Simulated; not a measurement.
InAs (honeycomb monolayer), relaxed with r2SCAN: 5 runs in a PAW code, each a calculation of independent-particle optics. In-plane lattice: a = 4.316 Å, b = 4.316 Å, γ = 120.0°; thickness between the outer nuclei 0.60 Å. Around In lie 3 As at 2.56 Å; around As lie 3 In at 2.56 Å. The cell comes from a prototype generator: it can be a known phase or a hypothetical one. Spin polarisation is off.

```yaml
crystal:
  lattice:
    - [4.31557, 0.00000, 0.00000]
    - [-2.15779, 3.73739, 0.00000]
    - [0.00000, 0.00000, 24.60000]
  atoms:
    - { symbol: In, position: [0.33333, 0.66667, 0.32104] }
    - { symbol: As, position: [0.66667, 0.33333, 0.34562] }
```
Periodic in the plane only; c spans the vacuum.

On meshes this coarse, single peaks can be features of the mesh. No local fields, no excitons; the zone sum runs over the cells of the mesh, and ε∞ includes the bands left out of the spectrum. Up to four peaks are listed, those above 15 % of the tallest and inside the complete range; the four can differ from row to row. Rows marked drawn have settings drawn at random (some not listed).

```json
{"functional": "PBE", "k mesh": "6×6×1", "broadening (eV)": "0.1", "scissors (eV)": "0.00", "range (eV)": "0–12", "settings": "chosen", "direct gap on the mesh before scissors (eV)": "0.85", "ε∞ xx": "3.77", "ε∞ yy": "3.77", "ε∞ zz": "1.58", "complete up to (eV)": "12.0", "tallest peaks of mean ε₂ (eV)": "0.95 2.25 3.25 4.15"}
{"functional": "r2SCAN", "k mesh": "6×6×1", "broadening (eV)": "0.1", "scissors (eV)": "0.00", "range (eV)": "0–12", "settings": "chosen", "direct gap on the mesh before scissors (eV)": "1.23", "ε∞ xx": "3.10", "ε∞ yy": "3.10", "ε∞ zz": "1.54", "complete up to (eV)": "12.0", "tallest peaks of mean ε₂ (eV)": "2.50 3.55 4.55 5.45"}
{"functional": "LDA", "k mesh": "6×6×1", "broadening (eV)": "0.1", "scissors (eV)": "0.00", "range (eV)": "0–12", "settings": "chosen", "direct gap on the mesh before scissors (eV)": "0.69", "ε∞ xx": "4.23", "ε∞ yy": "4.23", "ε∞ zz": "1.58", "complete up to (eV)": "12.0", "tallest peaks of mean ε₂ (eV)": "0.80 2.15 3.20 4.10"}
{"functional": "PBE", "k mesh": "6×6×1", "broadening (eV)": "0.1", "scissors (eV)": "0.72 (to HSE06)", "range (eV)": "0–12", "settings": "chosen", "direct gap on the mesh before scissors (eV)": "0.85", "ε∞ xx": "3.08", "ε∞ yy": "3.08", "ε∞ zz": "1.52", "complete up to (eV)": "12.0", "tallest peaks of mean ε₂ (eV)": "1.70 2.95 3.95 4.90"}
{"functional": "LDA", "k mesh": "6×6×1", "broadening (eV)": "0.03", "scissors (eV)": "1.00", "range (eV)": "0.5–30", "settings": "drawn", "direct gap on the mesh before scissors (eV)": "0.69", "ε∞ xx": "3.11", "ε∞ yy": "3.11", "ε∞ zz": "1.50", "complete up to (eV)": "30.0", "tallest peaks of mean ε₂ (eV)": "1.75 3.15 4.20 5.10"}
```

A sheet's ε refers to the whole height of the cell: ε − 1 falls as one over that height, zz lacks the depolarisation, and means are over the plane.

Spin-orbit coupling is left out, which matters wherever the heavy atoms make up the band edges.

Cost: 5 timed runs behind this (inputs of 2 atoms) needed 36 to 61 s of wall time each (median 38 s), on 4 threads of Arm Neoverse V2. Launch command: `dft run input.yaml --threads 4 --pin off --max-ram 5529MiB --backend cpu --events-out ev --progress --plain --runs-dir out`. The hosts were shared, so the times are rough. The program was a development build.
